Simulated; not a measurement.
# Computed properties of HfTe2

```yaml
crystal:
  lattice:
    - [0.00000, 3.54693, 3.54693]
    - [3.54693, 0.00000, 3.54693]
    - [3.54693, 3.54693, 0.00000]
  atoms:
    - { symbol: Hf, position: [0.00000, 0.00000, 0.00000] }
    - { symbol: Te, position: [0.25000, 0.25000, 0.25000] }
    - { symbol: Te, position: [0.75000, 0.75000, 0.75000] }
```

Atom numbers follow the list: Hf1, Te2, Te3.

The structure comes from a relaxation in the same program, started in the fluorite type, and has space group Fm-3m. Whether it is a known phase or the ground state wasn't checked.

Spin–orbit coupling is left out, though it moves levels of the heavy atoms by tenths of an eV or more.

Levels of theory: DFT, PBE, all-electron LAPW, scalar-relativistic; DFT, PBE, PAW with the program's default frozen-core files, scalar-relativistic.

For LAPW: a Γ-centred 9×9×9 k mesh, Fermi–Dirac smearing of 0.08 eV, basis error target 0.5 meV/atom, no spin polarisation. PAW takes a cutoff of 420 eV at this cell. The runs share mesh, smearing and spin set-up. Values come from LAPW unless marked.

- Band gap: none: bands cross the Fermi level, a metal
- Density of states at the Fermi level (0.2 eV bin): 1.07 states/eV per cell
- Löwdin charges (with 0.18 e of the cell spilling out of the atomic basis, so their sizes and signs hang on that basis): Hf1 0.48, Te2 -0.15 e
- Bader charges (from the PAW run): Hf1 +1.63, Te2 -0.81 e
- Volume per atom: 29.75 Å³
- Pressure at this cell: 0.02 GPa

Of two timed runs behind this (inputs of 3 atoms), the shorter needed 44 s of wall time and the longer 2.1 min, on one thread of AMD EPYC 7R43 (Zen 3). Launch command: `dft run input.yaml --threads 1 --pin off --max-ram 3072MiB --backend cpu --events-out ev --progress --plain --runs-dir out`. The hosts were shared, so the times are rough. The program was a development build.
